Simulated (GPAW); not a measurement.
Crystal: GaF.

```
CELL_PARAMETERS angstrom
2.88766 0.00000 0.00000
0.00000 2.88766 0.00000
0.00000 0.00000 3.91613
ATOMIC_POSITIONS crystal
Ga 0.00000 0.00000 0.00000
F 0.50000 0.50000 0.50000
```

The cell was built by a generator and needn't be a form met in nature.

Base run:

```yaml
Program: GPAW 26.7.0
Functional: revPBE
Potentials_or_basis: the program's PAW data sets (release 1.2.1) made for this functional
Cutoff: 800 eV
Basis: pw
k_mesh: 9 × 9 × 7
Occupations: fermi-dirac, width 0.05 eV
Spin: no spin polarisation
```

Its results: pressure -3.3 GPa.

Task: The run is repeated on the same cell with these changes: functional from revPBE to LDA. What comes out?

Result: Pressure -11.1 GPa.

LDA binds more tightly than revPBE, so the same cell stands under less pressure.

Wall time of the runs with 2 atoms in the input: LDA band structure, 38 s; revPBE band structure, 39 s. They ran on one thread of Arm Neoverse V1. This isn't a like-for-like benchmark. The hosts were shared, so the times are rough.
